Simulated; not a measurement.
An input:

```yaml
crystal:
  lattice:
    - [2.4062080703, -4.0254029846, 0.0]
    - [2.4062080703, 4.0254029846, 0.0]
    - [0.0, 0.0, 4.7207497985]
  atoms:
    - { symbol: Ga, position: [0.8438269408, 0.1561730592, 0.0823280072] }
    - { symbol: Ga, position: [0.6561730592, 0.3438269408, 0.5823280072] }
    - { symbol: Ga, position: [0.1561730592, 0.8438269408, 0.9176719928] }
    - { symbol: Ga, position: [0.3438269408, 0.6561730592, 0.4176719928] }
hamiltonian:
  xc: rpbe
  pseudopotentials:
    kind: paw
    paw:
      Ga: "pseudopotentials/Ga.paw"
basis:
  ecutwfc: 420
  fft_grid_basis: typed
kpoints:
  mp_grid: { grid: [10, 10, 9], shift: [0, 0, 0] }
magnetization:
  spin_polarized: false
scf:
  occupations: { method: fermi_dirac, width: 0.1 }
output:
  stress: true
```

Terminal output

```
Engine: dft, x86_64-unknown-linux-gnu
Pseudopotentials: kind: paw
Pseudopotential: Ga, paw, valence charge 13, recommended cutoff 420 eV (normal) 
Functional definition: RPBE
  parameter kappa = 0.804
  parameter beta = 0.06672455060314922
  exchange = rpbe_x(kappa = kappa, mu = beta*pi^2/3)
  correlation = pbe_c(beta = beta)
Crystal: 4 atoms, lattice volume = 91.450 Å³
Basis set: ecut = 420 eV, 1767 PW (Γ)
Bands: 30, of which v1, the nominal top of the filled ones, is band 26 counted from 1 (25 counted from 0)
Symmetry: 8 space group operations
Space group: Cmce (ITA 64), of the structure as read, at distance tolerance 4.5e-5 Å
k-points: 155 of 900
Non-local potential: Ga, projectors of the file, l = 0: 2, l = 1: 2, l = 2: 3, l = 3: 1
PAW form: soft (Blöchl's): semilocal exchange-correlation on the pseudo side does not see the compensation charge
PAW frozen core: Ga, regenerated for the run's functional, and the local potential with it (the file was generated under x = pbe(κ = 0.804, μ = 0.2195149727645171), c = pbe(β = 0.06672455060314922))
PAW one-centre angular grid: Ga, 590 points (default); XC on 64 Gauss nodes
Initial density: superposition of atomic densities (neutral atoms: chi_scale 0, normalization atom), corrected by the library's trained network
Initial wavefunctions: pseudopotential atomic-orbital guess
Functional: x = rpbe, c = pbe(β = 0.06672455060314922)
SCF iter   1: F=—  HF=-15154.360557 eV  |F-HF|=—  |Δ(HF+E_count)|=         —  Δρ=3.47e-3  dr2=3.73e-3  ethr=1.77e-3  ⟨swp⟩=5.7  Hψ=17211  notcnv=0
SCF iter   2: F=—  HF=-15154.362204 eV  |F-HF|=—  |Δ(HF+E_count)|=   1.65e-3  Δρ=2.90e-3  dr2=4.33e-3  ethr=7.17e-6  ⟨swp⟩=2.0  Hψ=9981  notcnv=0
SCF iter   3: F=—  HF=-15154.357469 eV  |F-HF|=—  |Δ(HF+E_count)|=   4.74e-3  Δρ=3.85e-4  dr2=8.14e-5  ethr=7.17e-6  ⟨swp⟩=2.0  Hψ=8696  notcnv=0
SCF iter   4: F=—  HF=-15154.357401 eV  |F-HF|=—  |Δ(HF+E_count)|=   6.78e-5  Δρ=7.64e-5  dr2=8.69e-6  ethr=1.57e-7  ⟨swp⟩=2.0  Hψ=8707  notcnv=0
SCF iter   5: F=—  HF=-15154.357399 eV  |F-HF|=—  |Δ(HF+E_count)|=   2.16e-6  Δρ=1.40e-5  dr2=1.03e-7  ethr=1.67e-8  ⟨swp⟩=3.0  Hψ=9262  notcnv=0
SCF iter   6: F=-15154.357400 eV  HF=-15154.357400 eV  |F-HF|=1.98e-9  |Δ(HF+E_count)|=   2.46e-7  Δρ=2.72e-6  dr2=7.65e-9  ethr=1.92e-10  ⟨swp⟩=4.0  Hψ=17414  notcnv=0
SCF 1 converged in 6 iterations: F = -15154.357400 eV  dr2 = 7.65e-9
SCF converged after 6 iterations
Free energy (F): -15154.357400 eV
Harris-Foulkes:  -15154.357400 eV  (|F-HF|=1.98e-9)
Internal energy: -15154.318005 eV  (E = F + TS)
E sigma→0 (E₀):  -15154.337702 eV
Entropy (-TS):   -0.039394 eV (-9.849 meV/atom)
Fermi energy:    7.319379 eV
--- Per-component energies (eV) ---
  E_band       = -259.174473
  E_kinetic    = 454.527895
  E_local      = -8007.373468  (includes V_loc(G=0)·N_el)
  E_nonlocal   = 1689.904446
  E_hartree    = 3727.905587
  E_xc         = -274.325218
  E_vxc        = -227.404872  (∫ρ·V_xc dr)
  E_paw        = -7967.884139  (= ΣΔE_a)
  E_vpaw       = -1624.640677  (= ΣTr[D̂ρ^β])
  E_aug_tail   = -0.000477  (compensation charges beyond the density's cutoff)
  E_ewald      = -4776.576353
  E_core_change = -0.496279  (= ΣΔE_core)
  E_smearing   = -0.039394  (= −TS)
  E_closure    = 0.000000  (closes the sum)
  Σ components = -15154.357400   (vs F -15154.357400, Δ=0.00e0)
--- Stress (GPa, compression-positive) ---
       -2.773322       0.000000       0.000000
        0.000000      -2.818915       0.000000
        0.000000       0.000000      -2.483085
  P = ⅓ Tr σ = -2.6918 GPa (-26.918 kbar)
```

Time and hardware: the RPBE equation of state behind this (4 atoms in its input) needed 24 s (wall time) on one thread (processor not recorded). The program was a development build.
